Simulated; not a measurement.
Equation of state of nickel, dhcp

The calculation used DFT, RPBE, plane waves (420 eV) with PAW, scalar-relativistic. The PAW files were generated under PBE, with cores re-solved for the functional.

The cell is scaled uniformly from the relaxed one, with fractional coordinates and shape fixed. Energies are extrapolated to zero smearing, pressures are those at the given smearing. Magnetic state: ferromagnetic.

```json
{"V (Å³/atom)": "9.891", "E − E₀ (meV/atom)": "111.5", "P (GPa)": "30.75", "sphere moment (μB)": "0.64"}
{"V (Å³/atom)": "10.341", "E − E₀ (meV/atom)": "44.5", "P (GPa)": "17.85", "sphere moment (μB)": "0.65"}
{"V (Å³/atom)": "10.791", "E − E₀ (meV/atom)": "9.7", "P (GPa)": "7.72", "sphere moment (μB)": "0.67"}
{"V (Å³/atom)": "11.240", "E − E₀ (meV/atom)": "0.1", "P (GPa)": "-0.23", "sphere moment (μB)": "0.69"}
{"V (Å³/atom)": "11.690", "E − E₀ (meV/atom)": "10.2", "P (GPa)": "-6.47", "sphere moment (μB)": "0.72"}
{"V (Å³/atom)": "12.139", "E − E₀ (meV/atom)": "35.7", "P (GPa)": "-11.38", "sphere moment (μB)": "0.74"}
{"V (Å³/atom)": "12.589", "E − E₀ (meV/atom)": "73.5", "P (GPa)": "-15.26", "sphere moment (μB)": "0.76"}
```

(1) Fit a third-order Birch-Murnaghan equation.

Answers

(1) V₀ = 11.22 Å³/atom, B₀ = 177 GPa, B₀′ = 5.1.

Timing: 7 timed runs behind this (RPBE equation of state; inputs of 4 atoms) needed 14 to 21 s of wall time each (median 17 s), on 2 threads of Arm Neoverse V2. The hosts were shared, so the times are rough. The program was a development build.
